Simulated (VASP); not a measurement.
**TiO: relaxation of cell and atoms with PW91**

Crystal: TiO.

```xyz
2
Lattice="3.0094 0.0000 0.0000 0.0000 3.0094 0.0000 0.0000 0.0000 3.6804" Properties=species:S:1:pos:R:3 pbc="T T T"
Ti    0.0000    0.0000    0.0000
O     0.0000    0.0000    1.8402
```

The cell was built by a generator and needn't be a form met in nature.

| Item | Value |
| --- | --- |
| Program | VASP 6.6.1 |
| Task | relaxation of cell and atoms |
| Functional | PW91 |
| Potentials or basis | VASP PAW PBE potentials, release 64 (Ti_sv, O) |
| Cutoff | 600 eV |
| k mesh | 9 × 9 × 7 |
| Occupations | fermi-dirac, width 0.05 eV |
| Spin | no spin polarisation |
| Further INCAR settings | ALGO = Normal; EDIFF = 1e-06; IBRION = 2; EDIFFG = -0.01; NSW = 40; ISIF = 3 |

```
Relaxed volume                         : 16.58 Å³/atom
Relaxed cell                           : a = 3.001 Å, b = 3.001 Å, c = 3.683 Å, α = 90.00°, β = 90.00°, γ = 90.00°
Space group after relaxing (to 0.05 Å) : P4/mmm (No. 123)
Energy gained by relaxing              : 0.1 meV/atom
Ionic steps                            : 5
Pressure after relaxing                : 0.0 GPa
Band gap on the k mesh                 : none (metal or under the smearing width)
```

Step by step:
| step | energy change (eV) | largest force (eV/Å) | pressure (GPa) | volume (Å³) |
| --- | --- | --- | --- | --- |
| 1 | 0.0000 | 0.0000 | 0.05 | 33.33 |
| 2 | 0.0005 | 0.0000 | -0.84 | 33.36 |
| 3 | -0.0001 | 0.0000 | -0.21 | 33.34 |
| 4 | -0.0002 | 0.0000 | -0.11 | 33.26 |
| 5 | -0.0002 | 0.0000 | 0.00 | 33.16 |

Final structure:
```xyz
2
Lattice="3.0008 0.0000 0.0000 0.0000 3.0008 0.0000 0.0000 0.0000 3.6831" Properties=species:S:1:pos:R:3 pbc="T T T"
Ti    0.0000    0.0000    0.0000
O     3.0008    0.0000    1.8415
```

Levels at points of the mesh, in eV from the Fermi level:
```tsv
k point	band 5	band 6	band 7	band 8	band 9	band 10	band 11	band 12	band 13
(0.00, 0.00, 0.00)	-18.23	-2.69	-2.68	-1.79	-1.79	-0.57	1.99	1.99	2.39
```

Run time: 26 s on 1 thread of Intel(R) Xeon(R) 6975P-C (Granite Rapids), on a shared host, peak memory 0.17 GiB.

Caveat: the PAW data sets were made with another functional, which shifts forces and pressure a little; semilocal functionals often make such compounds metallic where correlation or magnetic order opens a gap, which also shifts bond lengths.
